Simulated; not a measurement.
# Energy ranking of Al₅BP₆ structures

The calculation used DFT PBE, scalar-relativistic, plane waves, PAW. Settings: cutoff 420 eV, Γ-centred meshes spaced at most about 0.3 Å⁻¹ (2π included), Gaussian smearing. No spin polarisation.

Energies over the elements count from the elements' standard structures at the same level, with no fitted energy shifts. The references include black phosphorus.

These are static total energies at zero pressure. Only the structures computed here compete, so a lower one can exist. Kohn–Sham gaps at this level usually fall short of measured ones. The reference form of P is held partly by dispersion forces, which this level lacks.

Invented guesses were relaxed alike, and ends that match in structure were merged. ΔE counts from the first row. Coordination counts P atoms around Al and B (those within 1.25 times the shortest such distance or 1.15 times the sum of covalent radii; a plus sign parts nearer from farther groups). The ends were matched against large subsets of the Crystallography Open Database and the Materials Project, so a missing match doesn't prove that a structure is unreported.

```csv
#,reached from,type and space group,atoms,Å³/atom,coordination,ΔE (meV/atom),gap on mesh (eV),in databases
1,Al and B ordered on wurtzite sites,P31m (No. 157),12,19.1,"Al 4, B 4",0,1.40,no match
2,Al and B ordered on zinc blende sites,Pmm2 (No. 25),12,19.2,"Al 4, B 4",22,1.13,no match
3,Al and B ordered on zinc blende sites,P3m1 (No. 156),12,19.4,"Al 4, B 1+3",61,1.03,no match
```

The lowest: Space group P31m (No. 157), trigonal, a = 6.536 Å, c = 6.202 Å. Al on a site of symmetry m has 4 P at 2.34–2.40 Å; Al on a site of symmetry 3 has 4 P at 2.38–2.43 Å; B has 4 P at 2.03 Å; around P on a site of symmetry m lie 1 B at 2.03 Å and 3 Al at 2.40–2.43 Å; around P on a site of symmetry 3m lie 1 B at 2.03 Å and 3 Al at 2.35 Å; 1 more site not described. Its energy over the elements is −0.515 eV/atom. A negative formation energy is needed for stability but isn't enough: competing phases decide. An observed structure of this formula, if there is one, may be missing.

```cif
data_structure
_symmetry_space_group_name_H-M 'P31m'
_symmetry_Int_Tables_number 157
_cell_length_a 6.5359
_cell_length_b 6.5359
_cell_length_c 6.2023
_cell_angle_alpha 90.000
_cell_angle_beta 90.000
_cell_angle_gamma 120.000
_cell_volume 229.45
loop_
_atom_site_label
_atom_site_type_symbol
_atom_site_symmetry_multiplicity
_atom_site_Wyckoff_symbol
_atom_site_fract_x
_atom_site_fract_y
_atom_site_fract_z
_atom_site_occupancy
Al1 Al 3 c 0.68090 0.00000 0.00033 1
Al2 Al 2 b 0.66667 0.33333 0.50048 1
B1 B 1 a 0.00000 0.00000 0.49825 1
P1 P 3 c 0.70836 0.00000 0.38588 1
P2 P 1 a 0.00000 0.00000 0.82514 1
P3 P 2 b 0.66667 0.33333 0.88350 1
```

The second: Space group Pmm2 (No. 25), orthorhombic, a = 3.762 Å, b = 11.396 Å, c = 5.378 Å. Al on a site of symmetry m is surrounded by 4 P at 2.36–2.39 Å; around Al on a second site of symmetry m lie 4 P at 2.35–2.41 Å; B has 2 P at 2.01 Å and 2 P at 2.18 Å; around P on a site of symmetry m lie 1 B at 2.01 Å and 3 Al at 2.38–2.41 Å; 4 more sites not described. Counting P atoms around Al and B, the first and the second both have Al 4, B 4. Shaken at random and relaxed again, row 1 came back. Cells without such a test can be saddle points. Some candidate types were left out of the draw beforehand, so a known form may be missing.
